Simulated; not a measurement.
Consider a crystal of ScH3 in space group P4_132 (No. 213), with Sc on 4a; H on 12d. Recipe of this trial structure of ScH3: 6-connected net, bridging atoms on its edges.

Method: DFT PBE, scalar-relativistic, plane waves, PAW. Cutoff 420 eV, Γ-centred mesh, Gaussian smearing, no spin polarisation.

Formation energies are uncorrected and refer to the elements' standard structures at the same level (H₂ as a molecule).

**Question.** Which cell and coordinates does it relax to?

**Answer.**

Space group P4_132 (No. 213). a = 6.213 Å, b = 6.213 Å, c = 6.213 Å, α = 90.00°, β = 90.00°, γ = 90.00°
| atom | site | symmetry | x | y | z |
| --- | --- | --- | --- | --- | --- |
| Sc | 4a | .32 | 0.8750 | 0.1250 | 0.6250 |
| H | 12d | ..2 | 0.6250 | 0.2935 | 0.5435 |

Around Sc lie 6 H at 1.94 Å; H has 2 Sc at 1.94 Å. Another local minimum with the same sites may exist.

**Question.** Where does its energy lie, and is it a metal?

**Answer.** The formation energy is −0.166 eV/atom and the gap on the 4×4×4 mesh of the 16-atom cell is 2.92 eV. A negative formation energy is needed for stability but isn't enough: competing phases decide.

The last run used Gaussian smearing of 0.02 eV. Kohn–Sham gaps at this level usually fall short of measured ones. With hydrogen, zero-point motion can shift formation energies by some tens of meV/atom. Symmetry constrained the relaxation, so the result can be a saddle point.

Wall-clock times with 16 atoms in the input, where recorded: PBE single point, 7.5 s; PBE cell relaxation (2 runs), 29 to 60 s each. They ran on one thread of Arm Neoverse V2. Launch command: `dft run input.yaml --threads 1 --pin off --max-ram 2560MiB --backend cpu --events-out ev --progress --plain --runs-dir out`. Each time covers all that its run computed. The hosts were shared, so the times are rough. The program was a development build.
